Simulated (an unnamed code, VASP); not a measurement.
**Li2S in VASP and in the unnamed code**

```
Li S
1.0
    -6.30467    6.30467    3.72153
     6.30467   -6.30467    3.72153
     6.30467    6.30467   -3.72153
Li S
8 4
Direct
  0.50000 0.50000 0.50000
  0.00000 0.00000 0.50000
  0.50000 0.69474 0.19474
  0.69474 0.50000 0.19474
  0.30526 0.50000 0.80526
  0.50000 0.30526 0.80526
  0.00000 0.50000 0.00000
  0.50000 0.00000 0.00000
  0.67840 0.67840 0.35680
  0.32160 0.32160 0.64320
  0.32160 0.67840 0.00000
  0.67840 0.32160 0.00000
```

Alike in both runs: functional PBE; k mesh 4 × 4 × 4; occupations gaussian, width 0.02 eV; no spin polarisation.

The unnamed code relaxed the structure, and its values are those at the end. VASP's run is a single point on that final structure, the one shown.

```csv
,VASP,unnamed code
version,VASP 6.6.1,unnamed code
potentials or method,"VASP PAW PBE potentials, release 64 (Li_sv, S)","scalar-relativistic, plane waves, PAW"
plane-wave cutoff (eV),520,420
valence electrons in the cell,48,48
```

```tsv
	VASP	unnamed code	unnamed code less VASP
gap on the k mesh at the Fermi level (eV)	3.47	3.47	+0.001
least direct gap on the mesh (eV)	3.47	3.47	+0.001
```

 A k mesh can miss the band edges. As with any semilocal functional, this PBE gap is likely too small.

How long it took:

- unnamed code: 87 s of wall time on 1 thread of an Arm Neoverse V2, started by `dft run input.yaml --threads 1 --pin off --max-ram 2560MiB --backend cpu --events-out ev --progress --plain --runs-dir out`.

Each run was timed once on a shared host, so it is rough. The unnamed code's time covers its whole relaxation, of 6 steps. The unnamed code was a development build. These times show the scale of the cost.
